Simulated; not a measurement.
A field-response calculation (clamped ions) of a 12-atom cell of Zr₃SiO₈ built on tetragonal HfO2 (relaxed group Pmm2) (it has left that coordination) with the program, at the level r2SCAN. The cell was relaxed beforehand with r2SCAN.

Input (YAML):
```yaml
crystal:
  lattice:
    - [3.4239831249, 0.0, 0.0]
    - [0.0, 7.1514015659, 0.0]
    - [0.0, 0.0, 5.4101930019]
  atoms:
    - { symbol: Zr, position: [0.5, 0.2580587265, 0.4854768862] }
    - { symbol: Si, position: [0.0, 0.0, 0.0280396535] }
    - { symbol: O, position: [0.5, 0.0, 0.3998279492] }
    - { symbol: O, position: [0.0, 0.2141529278, 0.1615891251] }
    - { symbol: O, position: [0.0, 0.2642232179, 0.6792818718] }
    - { symbol: O, position: [0.5, 0.0, 0.9109177774] }
    - { symbol: Zr, position: [0.5, 0.7419412735, 0.4854768862] }
    - { symbol: Zr, position: [0.0, 0.5, -0.0296139527] }
    - { symbol: O, position: [0.5, 0.5, 0.2608812244] }
    - { symbol: O, position: [0.0, 0.7858470722, 0.1615891251] }
    - { symbol: O, position: [0.0, 0.7357767821, 0.6792818718] }
    - { symbol: O, position: [0.5, 0.5, 0.7772515821] }
kpoints:
  mp_grid: { grid: [6, 4, 4] }
hamiltonian:
  xc: r2scan
scf:
  occupations: { method: fixed }
dielectric: {}
```

Problem. What wall time did it need on 1 × NVIDIA H100 80GB HBM3 with 2 threads of AMD EPYC 7R13 Processor (Zen 3), with other jobs on the host, load about 1.9 per core, and what peak of host memory did it reach?

Solution. About 41 s, with a peak of 3.5 GiB.

The output, standing remarks left out:
```
Functional definition: r2SCAN
Crystal: 12 atoms, lattice volume = 132.475 Å³
Basis set: ecut = 500 eV, 3377 PW (Γ)
Bands: 56, of which v1, the nominal top of the filled ones, is band 44 counted from 1 (43 counted from 0)
Symmetry: 4 space group operations
k-points: 52 of 96 (irreducible under 1 space group operation, time reversal used)
SCF iter   1: HF=-17791.290335 eV  Δρ=1.41e-2  dr2=3.15e-1
preconditioner: auto → Resta (q_TF=auto, 2.548 Å⁻¹)  ε∞=3.8  [insulator: Δε(μ)=3.759 eV  ℏωp=29.2 eV]
SCF iter   2: HF=-17791.530352 eV  Δρ=6.71e-3  dr2=3.11e-2
SCF iter   3: HF=-17791.528746 eV  Δρ=2.78e-3  dr2=6.28e-3
SCF iter   4: HF=-17791.528462 eV  Δρ=7.00e-4  dr2=4.88e-4
SCF iter   5: HF=-17791.528259 eV  Δρ=2.27e-4  dr2=5.40e-5
SCF iter   6: HF=-17791.528266 eV  Δρ=6.23e-5  dr2=4.33e-6
SCF iter   7: HF=-17791.528393 eV  Δρ=3.32e-5  dr2=1.14e-6
SCF iter   8: HF=-17791.528393 eV  Δρ=7.57e-6  dr2=7.60e-8
SCF iter   9: HF=-17791.528393 eV  Δρ=3.06e-6  dr2=1.17e-8
SCF iter  10: HF=-17791.528393 eV  Δρ=9.98e-7  dr2=1.05e-9
SCF iter  11: HF=-17791.528393 eV  Δρ=3.65e-7  dr2=1.39e-10
SCF iter  12: HF=-17791.528393 eV  Δρ=1.05e-7  dr2=1.27e-11
SCF 1 converged in 12 iterations: F = -17791.528393 eV  dr2 = 1.27e-11
SCF 1 converged in 5 iterations: F = -17791.255484 eV  dr2 = 3.39e-8
SCF converged after 12 iterations
Free energy (F): -17791.528393 eV
Fermi energy:    9.984184 eV
--- Band table (eV; the first three rows and the last of 52) ---
  k-point 0: bands = […, 8.5584, 8.6630, 8.7132, 9.2737, 9.5717, 9.9695, 13.4523, 14.2973, 14.5910, 14.9333, …]
  k-point 1: bands = […, 8.2596, 8.4853, 8.9665, 9.2944, 9.5325, 9.5839, 13.6146, 14.3324, 14.6046, 14.9723, …]
  k-point 2: bands = […, 8.3887, 8.4637, 8.9479, 9.0995, 9.3062, 9.6047, 13.7649, 14.3737, 14.6315, 15.0026, …]
  k-point 51: bands = […, 8.4233, 8.5566, 8.5811, 8.9709, 9.4954, 9.5613, 14.5295, 14.6977, 15.0724, 15.4132, …]
--- Dielectric response (ions clamped): 3 representative field directions + reference, inside a basis on a mesh of 96 k-points ---
  ε∞ (high-frequency dielectric tensor):
        4.908972     0.000000     0.000000
        0.000000     4.843738     0.000000
        0.000000     0.000000     4.298602
  Born effective charges Z* (e; rows j = field, columns β = displacement):
    site 0:
         5.53900    0.00000    0.00000
         0.00000    6.02730    0.40461
         0.00000    0.29264    4.34220
    site 1:
         4.55628    0.00000    0.00000
         0.00000    4.15335    0.00000
         0.00000    0.00000    3.58234
    site 2:
        -1.33675    0.00000    0.00000
         0.00000   -5.45098    0.00000
         0.00000    0.00000   -1.56373
    site 3:
        -1.90484    0.00000    0.00000
         0.00000   -2.84422    0.04500
         0.00000    0.03776   -2.20914
    site 4:
        -3.73777    0.00000    0.00000
         0.00000   -1.82747   -0.56142
         0.00000   -0.26230   -2.37318
    site 5:
        -3.07264    0.00000    0.00000
         0.00000   -1.44446    0.00000
         0.00000    0.00000   -1.74857
    site 6:
         5.53900    0.00000    0.00000
         0.00000    6.02730   -0.40461
         0.00000   -0.29264    4.34220
    site 7:
         6.19878    0.00000    0.00000
         0.00000    5.09203    0.00000
         0.00000    0.00000    5.17556
    site 8:
        -2.25014    0.00000    0.00000
         0.00000   -3.08969    0.00000
         0.00000    0.00000   -2.61153
    site 9:
        -1.90484    0.00000    0.00000
         0.00000   -2.84422   -0.04500
         0.00000   -0.03776   -2.20914
    site 10:
        -3.73777    0.00000    0.00000
         0.00000   -1.82747    0.56142
         0.00000    0.26230   -2.37318
    site 11:
        -3.88831    0.00000    0.00000
         0.00000   -1.97146    0.00000
         0.00000    0.00000   -2.35383
  ε∞ is read to err by 2.3e-2, Z* by 3.1e-2 e
```

The rows of the band table are 0: (0, 0, 0) = Γ, 1: (0, 0, 1/4), 2: (0, 0, -1/2) = Z, 51: (-1/2, -1/2, -1/2) = R.

The clamped-ion dielectric constant comes out as 4.91, 4.84 and 4.30 along x, y and z. Born charges, averaged over directions: Zr +5.30 to +5.49, Si +4.10, O -2.78 to -2.09 e. The program notes that the ground state's band table doesn't vouch for all the bands that the response reads.

Spin-unpolarised throughout. Whether this structure exists isn't addressed.
